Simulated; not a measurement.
SrTe in the antiNiAs structure

Level of theory: DFT, PBE, scalar-relativistic, no spin polarisation; plane waves to 420 eV with PAW datasets, 8×8×6 k-mesh, Gaussian smearing of 0.05 eV; PAW files: the program's generated set soft_2.

```
Sr Te
1.0
     4.61790    0.00000    0.00000
    -2.30895    3.99922    0.00000
     0.00000    0.00000    8.27626
Sr Te
2 2
Cartesian
  0.0000 2.6661 2.0691
  2.3089 1.3331 6.2072
  0.0000 0.0000 0.0000
  0.0000 0.0000 4.1381
```

This is a trial structure: the heavier alkaline earths' oxides and chalcogenides take the rock-salt structure.

Cell and atoms are those of this level's equilibrium.

Path: Γ–M–K–Γ–A–L–H–A | L–M | H–K, with Γ = (0.000, 0.000, 0.000), M = (0.500, 0.000, 0.000), K = (0.333, 0.333, 0.000), A = (0.000, 0.000, 0.500), L = (0.500, 0.000, 0.500), H = (0.333, 0.333, 0.500) in reciprocal vectors of the calculation's cell.

Bands as a text map, energy in eV from the Fermi level (dashes), each leg drawn with the same width:
```
  2.86 |** *** *****    *  ********  **               * *      ****        
  2.57 |***  ***    *  * * ******* * *                 **      ****        
  2.29 | *  *        *      *   *  ** *         ****   * *    *    *****   
  2.00 | * *          *   * *  * **    *       *    ***      *          ***
  1.71 |* *          * *   * ****       **  ***            **              
  1.43 |** *        *     * ***           **              ***              
  1.14 |    *     **    **                                   **            
  0.86 |     *****                                             ****        
  0.57 |                                                                   
  0.29 |                                                                   
  0.00 |-------------------------------------------------------------------
 -0.29 |                                                                   
 -0.57 |                                                                   
 -0.86 |************    *******                                  **        
 -1.14 |**          ****    *******                            **       ***
 -1.43 |*****              *************               ***    *       **   
 -1.71 | *  ******        ***    *    * *****        **   *********  *     
 -2.00 |  **   ****      **       *          **     *  *    *   *** *      
 -2.29 |    *      *** *** *           ****************   **       ***     
 -2.57 |   * **   *******          *   *              **    *        ******
 -2.86 |    *  ***   **   *         *** **          **  **   ******   *****
 -3.14 |     *************         *      **********      ***   ******   **
 -3.43 |    **    ***    *        *                         ***            
 -3.71 |   *  ****        **    **                             ****        
 -4.00 |***                 ****                                           
 -4.29 |                                                                   
 -4.57 |                                                                   
 -4.86 |                                                                   
        Γ      M      K      Γ      A      L      H      AL       MH      K
```

(1) By these bands, is it a metal or an insulator, and if it has a gap, where are the band edges on this path?

Answer:

(1) An insulator with a gap of 1.45 eV on the path, the valence band topping at Γ and the conduction band bottoming at M; the smallest direct gap is 1.65 eV.

Formal charges Sr²⁺, Te²⁻ balance and leave closed shells on every ion, so a band insulator is expected, and the gap is 1.45 eV.

Run time: 32 s on 2 threads of Arm Neoverse V2, with other jobs on the host, peak memory 0.71 GiB.

Semilocal functionals underestimate band gaps, commonly by a third or more. No spin–orbit coupling, a notable omission for heavy elements.
